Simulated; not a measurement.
What DFT gives for BeF2

```
CELL_PARAMETERS angstrom
2.53872 4.31980 0.05046
-2.40320 4.24156 0.00478
0.05015 0.03502 5.50970
ATOMIC_POSITIONS crystal
Be 0.50353 0.50219 0.98937
Be 0.52757 0.98949 0.32148
Be 0.98318 0.48913 0.64404
F 0.18890 0.21272 0.50109
F 0.80549 0.40911 0.83098
F 0.59030 0.17555 0.18000
F 0.79026 0.79423 0.49903
F 0.18935 0.60017 0.85188
F 0.41705 0.80422 0.18067
```

The numbers come from plane-wave PAW DFT: r2SCAN, no spin polarisation, 500 eV, 4×4×3 (shifted by 0.5, 0.5, 0.5 steps) k points, gaussian occupations (width 0.0129 eV). Nothing was relaxed.

Band edges: Within 0.7 eV of the edges, the states project mainly on F p (100 %) below the gap and on Be s (70 %) and F s (14 %) above it.
Electronic structure: The gap on the k mesh is 8.85 eV; the mesh may miss the band edges, so the true gap of this level can be smaller.
Forces: The largest is on F6: 6.10 eV/Å, components (-1.98, 4.67, -3.39). It makes 174° with the line to a nearest neighbour, Be2 at 1.34 Å, pointing away from it.
Stress: The pressure is -2.0 GPa (compression positive), so with the atoms held at these fractions the cell would first shrink; the forces are large, so a full relaxation may end otherwise. The principal stresses -7.3, -3.5, 4.9 GPa differ, so its shape would change too.
Formation energy: -3.35 eV an atom against the elements' usual phases (free molecules for gases, crystals otherwise, with no correction for O₂ or N₂), so it is bound against them; other compounds may still compete. Relaxing would lower it.

Origin: a known structure type with other elements, at an estimated volume, so it need not be a known compound. Caveats: an odd or shifted mesh can miss the band edges, so this level's true gap may be smaller; atoms or cell far from equilibrium.

Cost: the run behind this (9 atoms in its input) took 21 s of wall time on one thread (processor not recorded). The program was a development build.
